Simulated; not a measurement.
## Notes on Si$_{17}$C$_{18}$

```
Si C
1.0
     9.21734    0.00000    0.00000
    -4.60867    7.98245    0.00000
     0.00000    0.00000    4.96200
Si C
17 18
Direct
  0.11111 0.22222 0.00000
  0.11111 0.55556 0.00000
  0.44444 0.88889 0.00000
  0.44444 0.22222 0.00000
  0.44444 0.55556 0.00000
  0.77778 0.88889 0.00000
  0.77778 0.22222 0.00000
  0.77778 0.55556 0.00000
  0.22222 0.77778 0.50000
  0.22222 0.11111 0.50000
  0.22222 0.44444 0.50000
  0.55556 0.77778 0.50000
  0.55556 0.11111 0.50000
  0.55556 0.44444 0.50000
  0.88889 0.77778 0.50000
  0.88889 0.11111 0.50000
  0.88889 0.44444 0.50000
  0.11111 0.88889 0.37900
  0.11111 0.22222 0.37900
  0.11111 0.55556 0.37900
  0.44444 0.88889 0.37900
  0.44444 0.22222 0.37900
  0.44444 0.55556 0.37900
  0.77778 0.88889 0.37900
  0.77778 0.22222 0.37900
  0.77778 0.55556 0.37900
  0.22222 0.77778 0.87900
  0.22222 0.11111 0.87900
  0.22222 0.44444 0.87900
  0.55556 0.77778 0.87900
  0.55556 0.11111 0.87900
  0.55556 0.44444 0.87900
  0.88889 0.77778 0.87900
  0.88889 0.11111 0.87900
  0.88889 0.44444 0.87900
```

Method: PBE, collinear spin; PAW, plane waves to 420 eV, 3×3×4 (shifted by 0, 0, 0.5 steps) mesh, fermi-dirac occupations (width 0.1 eV), atoms fixed.

No atom carries over 0.3 μB, and the net moment is 0.23 μB a cell; the state need not be the lowest.

Forces: The largest is on C33 (and as large on other atoms): 1.41 eV/Å, components (-1.15, -0.67, -0.46). It makes 70° with the line to a nearest neighbour, Si6 at 1.87 Å.
Electronic structure: It is a metal, with about 4.8 states/eV a cell as the mean within 0.25 eV of the Fermi level, mostly C p (83 %).
Formation energy: 0.04 eV an atom against the elements' usual phases (free molecules for gases, crystals otherwise, with no correction for O₂ or N₂), too near zero to call. Relaxing would lower it.
Stress: The pressure is 6.3 GPa (compression positive), so with the atoms held at these fractions the cell would first expand; the forces are large, so a full relaxation may end otherwise. The principal stresses 4.7, 4.7, 9.5 GPa differ, so its shape would change too.
Charges: Bader charges in e: Si +2.80, C -2.80 to -2.06. In the mean Si gives up most and C takes most.

Origin: a cell with a point defect, so it need not be a known compound. Caveats: the k mesh is coarse if the cell is a metal.

Time and hardware: the run behind this (35 atoms in its input) needed 3.3 min on 4 threads (processor not recorded). The program was a development build.
